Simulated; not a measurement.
What a change of settings does: NaIn (NaTl type)

First run: DFT, PBEsol, PAW with the program's default frozen-core files, scalar-relativistic.

Command: `dft run input.yaml --threads 1 --pin off --max-ram 3072MiB --backend cpu --events-out ev --progress --plain --runs-dir out` It took 53 s on 1 thread of Arm Neoverse N1, on a shared host, peak memory 0.41 GiB.

```yaml
crystal:
  lattice:
    - [0.0, 3.9141974316, 3.9141974316]
    - [3.9141974316, 0.0, 3.9141974316]
    - [3.9141974316, 3.9141974316, 0.0]
  atoms:
    - { symbol: Na, position: [0.125, 0.125, 0.125] }
    - { symbol: Na, position: [-0.125, -0.125, -0.125] }
    - { symbol: In, position: [0.375, 0.375, 0.375] }
    - { symbol: In, position: [-0.375, -0.375, -0.375] }
kpoints:
  mp_grid: { grid: [8, 8, 8] }
scf:
  occupations: { method: fermi_dirac, width: 0.05 }
hamiltonian:
  xc: pbesol
  pseudopotentials: { kind: paw }
output:
  forces: true
  stress: true
relax:
  f_tol: 0.005
  max_steps: 50
  cell: {}
```

The start is a guessed cell of a prototype that needn't be stable.

This run: cell and atoms relaxed.

It converges in 41 SCF iterations over all geometries at a pressure of 0.00 GPa, ending at 24.45 Å³/atom, cutoff 420 eV.

The input is then changed:

```diff
   stress: true
+  write_density: true
+  write_potential: true
+  elf: true
+  volumetric_format: npy
 relax:
   cell: {}
+basis:
+  ecutrho_ratio: 6
```

Predict the outcome of the changed run.

It converges in 41 SCF iterations over all geometries at a pressure of 0.00 GPa, ending at 24.45 Å³/atom, cutoff 420 eV, free energy 0.0 meV/atom against the first run's.
